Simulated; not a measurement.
## CdBiBrO₂, a known structure type with other elements, at an estimated volume

```yaml
crystal:
  lattice:
    - [7.84305, 0.00000, 0.00000]
    - [0.00000, 4.27896, 0.00000]
    - [-1.25180, 0.00000, 6.13686]
  atoms:
    - { symbol: O, position: [0.86400, 0.25000, 0.51300] }
    - { symbol: O, position: [0.13600, 0.75000, 0.48700] }
    - { symbol: O, position: [0.40000, 0.25000, 0.55500] }
    - { symbol: O, position: [0.60000, 0.75000, 0.44500] }
    - { symbol: Br, position: [0.81820, 0.75000, 0.03600] }
    - { symbol: Br, position: [0.18180, 0.25000, 0.96400] }
    - { symbol: Cd, position: [0.90920, 0.75000, 0.66370] }
    - { symbol: Cd, position: [0.09080, 0.25000, 0.33630] }
    - { symbol: Bi, position: [0.59540, 0.25000, 0.31010] }
    - { symbol: Bi, position: [0.40460, 0.75000, 0.68990] }
```

Level: r2SCAN, no spin polarisation; 500 eV; 4×6×4 Γ-centred mesh; fermi-dirac occupations (width 0.1 eV); the program, fixed geometry.

**Electronic structure.** The gap is 3.12 eV, indirect (the least direct gap found is 3.21 eV). A semilocal functional usually gives too small a gap.
**Formation energy.** -1.22 eV an atom against the elements' usual phases (free molecules for gases, crystals otherwise, with no correction for O₂ or N₂), so it is bound against them; other compounds may still compete. Relaxing would lower it.
**Stress.** The pressure is -4.5 GPa (compression positive), so with the atoms held at these fractions the cell would first shrink; the forces are large, so a full relaxation may end otherwise. The principal stresses -6.4, -5.2, -1.8 GPa differ, so its shape would change too.
**Band edges.** Within 0.7 eV of the edges, the states project mainly on O p (67 %) and Br p (20 %) below the gap and on Bi p (55 %) and O p (14 %) above it.

Origin: a known structure type with other elements, at an estimated volume, so it need not be a known compound. Caveats: no spin-orbit coupling, which can shift this gap by tenths of an eV; atoms or cell far from equilibrium.

The run behind this (10 atoms in its input) needed 1.7 min of wall time on one thread (processor not recorded). The program was a development build.
